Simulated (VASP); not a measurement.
Runs of VASP 6.6.1 on CeN. The structure is cubic, space group Fm-3m (No. 225). Conventional cell: a = 5.011 Å, b = 5.011 Å, c = 5.011 Å, α = 90.00°, β = 90.00°, γ = 90.00°. Ce (site symmetry m-3m) has 6 N at 2.51 Å as nearest neighbours. N (site symmetry m-3m) is surrounded by 6 Ce at 2.51 Å. The cell was built by a generator and isn't the measured one.

| level | U | gap on the mesh (eV) | pressure (GPa) | moment (μB) | relaxed volume (Å³/atom) |
| --- | --- | --- | --- | --- | --- |
| LDA+U | Ce f U = 8 eV | none | 0.0 | 0.00 | 15.43 |
| LDA+U | Ce f U = 6 eV | none | 0.0 | 0.00 | 15.42 |
| LDA+U | Ce f U = 3 eV | none | 0.0 | 0.00 | 15.40 |
| LDA+U | Ce f U = 2 eV | none | 0.0 | 0.00 | (b) |
| LDA | - | none | -0.1 | 0.00 | (a) |
| LDA+U | Ce f U = 4 eV | none | 0.0 | 0.00 | 15.41 |
| LDA+U | Ce f U = 5 eV | none | 0.0 | 0.00 | 15.42 |

Alike in all rows: task relaxation of cell and atoms; potentials or basis VASP PAW LDA potentials, release 64 (Ce, N); spin collinear, ferromagnetic start; cell relaxed; k mesh 7 × 7 × 7; cutoff (eV) 600; smearing fermi-dirac 0.05 eV.

Task: Estimate the missing entries.

Result: (a) 15.33; (b) 15.38.

Caveats: the magnetic or orbital state may not be the lowest; spin-orbit coupling is left out, which moves the levels of the heavy elements; without U or exact exchange the f levels are misplaced, which can close gaps and shift moments and volumes (some runs).

A k mesh can miss the band edges, and the runs leave out spin-orbit coupling on Ce.

A gap of «none» marks a metal or a gap under the smearing width.

Wall times with 2 atoms in the input: LDA+U cell relaxation (6 runs), 45 to 59 s each; LDA cell relaxation, 58 s. They ran on one MPI rank of Intel Xeon 6975P-C (Granite Rapids). Launch command: `mpirun -np 1 vasp_std > vasp.out`. Each time covers all that its run computed. The hosts were shared with other jobs.
